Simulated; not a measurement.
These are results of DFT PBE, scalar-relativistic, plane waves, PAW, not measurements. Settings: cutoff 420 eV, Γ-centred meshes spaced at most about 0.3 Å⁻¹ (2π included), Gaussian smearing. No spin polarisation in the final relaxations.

Temperature and zero-point effects are left out.

Two forms of GaN were relaxed alike.

A.

```yaml
crystal:
  lattice:
    - [3.16363, 0.00000, 0.00000]
    - [-1.58182, 2.73979, 0.00000]
    - [0.00000, 0.00000, 7.43930]
  atoms:
    - { symbol: Ga, position: [0.00000, 0.50000, 0.16667] }
    - { symbol: Ga, position: [0.50000, 0.50000, 0.83333] }
    - { symbol: Ga, position: [0.50000, 0.00000, 0.50000] }
    - { symbol: N, position: [0.50000, 0.50000, 0.33333] }
    - { symbol: N, position: [0.50000, 0.00000, 0.00000] }
    - { symbol: N, position: [0.00000, 0.50000, 0.66667] }
```

B.

```yaml
crystal:
  lattice:
    - [5.57148, 0.00000, 0.00000]
    - [0.00000, 5.57148, 0.00000]
    - [0.00000, 0.00000, 5.57148]
  atoms:
    - { symbol: Ga, position: [0.50000, 0.00000, 0.75000] }
    - { symbol: Ga, position: [0.75000, 0.50000, 0.00000] }
    - { symbol: Ga, position: [0.00000, 0.75000, 0.50000] }
    - { symbol: Ga, position: [0.50000, 0.00000, 0.25000] }
    - { symbol: Ga, position: [0.25000, 0.50000, 0.00000] }
    - { symbol: Ga, position: [0.00000, 0.25000, 0.50000] }
    - { symbol: N, position: [0.00000, 0.50000, 0.75000] }
    - { symbol: N, position: [0.75000, 0.00000, 0.50000] }
    - { symbol: N, position: [0.50000, 0.75000, 0.00000] }
    - { symbol: N, position: [0.00000, 0.50000, 0.25000] }
    - { symbol: N, position: [0.25000, 0.00000, 0.50000] }
    - { symbol: N, position: [0.50000, 0.25000, 0.00000] }
```

**Question.** Which would you expect to be lower, and how large is the difference?

**Answer.** B is lower, by 242 meV/atom. A has space group P6_222 (No. 180), 10.7 Å³/atom and a gap of 1.20 eV on its mesh; B has space group Pm-3n (No. 223), 14.4 Å³/atom and a gap of 1.50 eV. The lower one is the more open, so pressure narrows the difference. In A, around Ga lie 4 N at 2.01 Å; around N lie 4 Ga at 2.01 Å. In B, around Ga lie 4 N at 1.97 Å; N is surrounded by 4 Ga at 1.97 Å. Both come from invented guesses. The part of the Crystallography Open Database at hand lists GaN in space groups No. 186, 225; no cell shown has one of them.

Kohn–Sham gaps at this level usually fall short of measured ones. With atoms moved at random, P6_222 came back. Other cells relaxed within their symmetry can be saddle points.

Of two of the runs behind this (PBE cell relaxation; inputs of 6 to 12 atoms), the shorter needed 50 s of wall time and the longer 60 s, on one thread of Arm Neoverse V1 or Arm Neoverse V2. Launch command: `dft run input.yaml --threads 1 --pin off --max-ram 2560MiB --backend cpu --events-out ev --progress --plain --runs-dir out`. The hosts were shared, and the program was a development build.
